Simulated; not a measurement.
**Al2CoO4: field gradients at two levels of theory**

Cell: a Materials Project structure (computed, not necessarily an observed phase), ions relaxed with PBE at fixed cell.

```
CELL_PARAMETERS angstrom
0.00000 4.04020 4.04020
4.04020 0.00000 4.04020
4.04020 4.04020 0.00000
ATOMIC_POSITIONS crystal
Al 0.12500 0.62500 0.12500
Al 0.62500 0.12500 0.12500
Al 0.12500 0.12500 0.62500
Al 0.12500 0.12500 0.12500
Co 0.50000 0.50000 0.50000
Co 0.75000 0.75000 0.75000
O 0.88901 0.33297 0.88901
O 0.36099 0.36099 0.36099
O 0.88901 0.88901 0.33297
O 0.33297 0.88901 0.88901
O 0.91703 0.36099 0.36099
O 0.36099 0.36099 0.91703
O 0.88901 0.88901 0.88901
O 0.36099 0.91703 0.36099
```

Sites (sets of like atoms) are named by element and the number of their first atom in this list.

First run. The numbers come from a DFT calculation (PBE, plane waves and PAW, scalar-relativistic, collinear spin, 420 eV cutoff, Γ-centred 7×7×7 k-points, Fermi–Dirac smearing 0.02 eV). Start moments as typed (μB): 0 0 0 0 3 -3 0 0 0 0 0 0 0 0 by atom.

```csv
site,atom,V_zz (10²¹ V/m²),η,m (μB)
Al,1,-0.94,0.00,0.00
Co,5,0.00,–,2.32
O,7,1.74,0.00,-0.07
```

Second run. The same atoms and settings, except that a Hubbard term is added (U = 3.4 eV on Co d).

Q: What does the second run give?

A: 

```json
{"site": "Al", "atom": "1", "V_zz": "-0.92", "η": "0.00", "change of V_zz": "+0.02", "m (μB)": "0.00"}
{"site": "Co", "atom": "5", "V_zz": "0.00", "η": "–", "change of V_zz": "0.00", "m (μB)": "2.43"}
{"site": "O", "atom": "7", "V_zz": "1.22", "η": "0.00", "change of V_zz": "-0.52", "m (μB)": "-0.05"}
```

The largest change of V_zz is on O, from 1.74 to 1.22. In per cent, |V_zz| changes by -2 on Al, -30 on O (all sites that start above 0.5).

The magnetic order is the one that the run reached from its start moments, not necessarily the measured one.
For the first run: At this cell the PBE pressure is 7 GPa, so with PBE the cell would grow if it were relaxed. The entry's cell may itself be off.
For the second run: At this cell the PBE+U pressure is 8 GPa, so with PBE+U the cell would grow if it were relaxed. The entry's cell may itself be off.

Run times: of two timed runs behind this (inputs of 14 atoms), the shorter took 33 s of wall time and the longer 58 s, on 4 threads of Arm Neoverse N1. Launch command: `dft run input.yaml --threads 4 --pin off --max-ram 10240MiB --backend cpu --events-out ev --progress --plain --runs-dir out`. The hosts were shared with other jobs. The program was a development build.
